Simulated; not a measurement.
# Settings compared: MnO

The input file (plane waves):

```yaml
crystal:
  lattice:
    - [2.38565843, 2.38565843, 0.0]
    - [-2.38565843, 2.38565843, 0.0]
    - [0.0, 0.0, 4.77131687]
  atoms:
    - { symbol: Mn, position: [0.0, 0.0, 0.0], spin: 4.1 }
    - { symbol: Mn, position: [0.5, 0.5, 0.5], spin: -4.1 }
    - { symbol: O, position: [0.5, 0.0, 0.25] }
    - { symbol: O, position: [0.0, 0.5, 0.75] }
kpoints:
  mp_grid: { grid: [5, 5, 4], shift: [0, 0, 0] }
magnetization:
  spin_polarized: true
scf:
  occupations: { method: fermi_dirac, width: 0.0107 }
hamiltonian:
  pseudopotentials: { kind: paw }
  xc: pbe
  hubbard:
    projectors: all-electron-ortho-atomic
    sites: [{ species: Mn, l: d, u_eff: 6.77 }]
basis:
  ecutwfc: 420
output:
  forces: true
  stress: true
  eigenvalues: true
```

Launch command:

```bash
dft run input.yaml --threads 1 --pin off --max-ram 2560MiB --backend cpu --events-out ev --progress --plain --runs-dir out
```

Origin of the cell: a known structure type with other elements, at an estimated volume, so it need not be a known compound.

Output of this run (shortened):

```
Mn: projections on atomic orbitals take those of the free atom [Ne] 3s2 3p6 3d5 4s2, of charge +0.00 (hamiltonian.pseudopotentials.projection_atoms); the dataset's partial waves leave at most […]
O: projections on atomic orbitals take those of the free atom [He] 2s2 2p4, of charge +0.00 (hamiltonian.pseudopotentials.projection_atoms); the dataset's partial waves leave at most 1.9e-8 o […]
Pseudopotentials: kind: paw
Pseudopotential: Mn, paw, valence charge 15, recommended cutoff 420 eV (normal), Mn.paw
Pseudopotential: O, paw, valence charge 6, recommended cutoff 420 eV (normal), O.paw
Functional definition: PBE
  exchange = pbe_x(kappa = kappa, mu = beta*pi^2/3)
  correlation = pbe_c(beta = beta)
Crystal: 4 atoms, lattice volume = 54.311 Å³
Basis set: ecut = 420 eV, 1055 PW (Γ), exchange–correlation on 48×48×64 points (8 copies of the dense FFT grid, shifted against one another)
Bands: 31, of which v1, the nominal top of the filled ones, is band 21 counted from 1 (20 counted from 0)
Symmetry: 8 space group operations
[… 9 lines left out …]
Starting moments: Σ|m| = 8.2 μB on 2 of 4 sites
Starting magnetic order: antiferromagnet; a translation exchanges its spin sublattices: spin-degenerate at every k-point
Functional: x = pbe(κ = 0.804, μ = 0.219515), c = pbe(β = 0.066725)
SCF iter   1: F=—  HF=-8931.575531 eV  Δρ=9.19e-2  dr2=9.18e0  dr2_m=1.66e0  M=0.000 μB ∫|m|=9.217 μB  defer=1
SCF iter   2: F=—  HF=-8929.558077 eV  Δρ=2.13e-2  dr2=9.33e-1  dr2_m=5.33e-2  M=0.000 μB ∫|m|=9.562 μB  defer=52
SCF iter   3: F=—  HF=-8929.935533 eV  Δρ=1.00e-2  dr2=1.57e-1  dr2_m=2.99e-3  M=0.000 μB ∫|m|=9.619 μB  defer=50
SCF iter   4: F=—  HF=-8930.235323 eV  Δρ=5.90e-3  dr2=3.12e-2  dr2_m=7.35e-4  M=0.000 μB ∫|m|=9.650 μB  defer=50
SCF iter   5: F=—  HF=-8930.381241 eV  Δρ=1.09e-3  dr2=2.02e-3  dr2_m=1.02e-4  M=0.000 μB ∫|m|=9.675 μB  defer=50
SCF iter   6: F=—  HF=-8930.444461 eV  Δρ=5.48e-4  dr2=3.00e-4  dr2_m=6.63e-5  M=0.000 μB ∫|m|=9.683 μB  defer=50
SCF iter   7: F=—  HF=-8930.477134 eV  Δρ=5.05e-4  dr2=8.46e-5  dr2_m=9.29e-5  M=0.000 μB ∫|m|=9.687 μB  defer=50
SCF iter   8: F=—  HF=-8930.509607 eV  Δρ=6.30e-4  dr2=7.01e-4  dr2_m=1.43e-5  M=0.000 μB ∫|m|=9.697 μB  defer=50
SCF iter   9: F=—  HF=-8930.509436 eV  Δρ=2.31e-4  dr2=1.89e-5  dr2_m=2.07e-5  M=0.000 μB ∫|m|=9.696 μB  defer=48
SCF iter  10: F=—  HF=-8930.509439 eV  Δρ=7.90e-5  dr2=3.37e-7  dr2_m=2.96e-6  M=0.000 μB ∫|m|=9.697 μB  defer=48
SCF iter  11: F=-8930.509440 eV  HF=-8930.509440 eV  Δρ=6.72e-6  dr2=5.64e-9  dr2_m=2.03e-8  M=0.000 μB ∫|m|=9.697 μB
SCF 1 converged in 11 iterations: F = -8930.509440 eV  dr2 = 5.64e-9
SCF converged after 11 iterations
Magnetization: 0.0000 μB (21.0000 up, 21.0000 down)
Absolute magnetization: 9.7009 μB (∫|ρ↑−ρ↓|, with the PAW one-centre terms)
Spin contamination: 4.9619 ħ² per cell (⟨S²⟩ above its minimum at these occupations)
Per-site moments (μB) at R_I (Å): [(4.093705, 0.852242), (-4.093705, 0.852242), (-3.604e-16, 0.852242), (2.783e-16, 0.852242)]
Free energy (F): -8930.509440 eV
Harris-Foulkes:  -8930.509440 eV  (|F-HF|=3.61e-9)
Internal energy: -8930.509440 eV  (E = F + TS)
E sigma→0 (E₀):  -8930.509440 eV
Fermi energy:    8.891095 eV
--- Per-component energies (eV) ---
  E_band       = -658.940751
  E_kinetic    = 944.826613
  E_local      = -5253.742996  (includes V_loc(G=0)·N_el)
  E_nonlocal   = 604.025367
  E_hartree    = 2117.928175
  E_xc         = -368.423283
  E_vxc        = -470.466718  (∫ρ·V_xc dr)
  E_hubbard    = 1.768267  (on-site DFT+U / exact-exchange correction)
  E_vhub       = -31.736350  (the Hubbard potential's part of the band-sum identity)
  E_paw        = -2929.819115  (= ΣΔE_a)
  E_vpaw       = -687.701550  (= ΣTr[D̂ρ^β])
  E_aug_tail   = 0.004846  (compensation charges beyond the density's cutoff)
  E_ewald      = -4047.077315
  E_smearing   = -0.000000  (= −TS)
[… 2 lines left out …]
  atom   1  Mn    -0.000000     0.000000     0.000000
  atom   2  Mn    -0.000000     0.000000     0.000000
  atom   3  O     -0.000000     0.000000    -0.000000
  atom   4  O     -0.000000     0.000000     0.000000
  max |Σ_I F_I| component: 3.64e-17 eV/Å
--- Stress (GPa, compression-positive) ---
        7.412870      -0.000000       0.000000
       -0.000000       7.412870      -0.000000
        0.000000      -0.000000       6.147067
  P = ⅓ Tr σ = 6.9909 GPa (69.909 kbar)
Occupation matrices written to <dir>
```

The same input was run again with these changes:

1. `scf.occupations.width` 0.0107 → default; `scf.occupations.method` fermi_dirac → tetrahedron
2. `hamiltonian.hubbard` { projectors: all-electron-ortho-atomic, sites: [{ species: Mn, l: d, u_eff: 6.77 }] } → { sites: [{ species: Mn, l: d, u_eff: 3.0 }], double_counting: amf }
3. `basis.ecutrho_ratio` default → 6; `scf.occupations.method` fermi_dirac → cold; `scf.occupations.width` 0.0107 → 0.005
4. `scf.convergence.dr2_threshold` default → 1.0e-06

```json
{"run": "base", "end": "converged", "SCF iterations": "11", "P (GPa)": "6.99", "max force component (eV/Å)": "0.000", "moment (μB)": "0.00", "ΔE(σ→0) (meV/atom)": "0"}
{"run": "1", "end": "converged", "SCF iterations": "11", "P (GPa)": "6.99", "max force component (eV/Å)": "0.000", "moment (μB)": "0.00", "ΔE(σ→0) (meV/atom)": "0.00"}
{"run": "2", "end": "converged", "SCF iterations": "15", "P (GPa)": "-6.53", "max force component (eV/Å)": "0.000", "moment (μB)": "0.00", "ΔE(σ→0) (meV/atom)": "–"}
{"run": "3", "end": "converged", "SCF iterations": "12", "P (GPa)": "6.99", "max force component (eV/Å)": "0.000", "moment (μB)": "0.00", "ΔE(σ→0) (meV/atom)": "0.00"}
{"run": "4", "end": "converged", "SCF iterations": "11", "P (GPa)": "6.99", "max force component (eV/Å)": "0.000", "moment (μB)": "0.00", "ΔE(σ→0) (meV/atom)": "0.00"}
```

Energies are compared only where functional, datasets, charge and starting cell are the same.

Caveats of the base run: one start, so the magnetic state may not be the lowest.

Run 1: forces and stress under tetrahedra may miss the slope of the energy.
Run 2: the k mesh is coarse if the cell is a metal.
Run 4: the SCF threshold is loose for forces.

The base run took 11 s on 1 thread of Intel(R) Xeon(R) Platinum 8175M CPU @ 2.50GHz (Skylake/Cascade Lake) (shared host), peak memory 0.44 GiB, from the program's own first density.
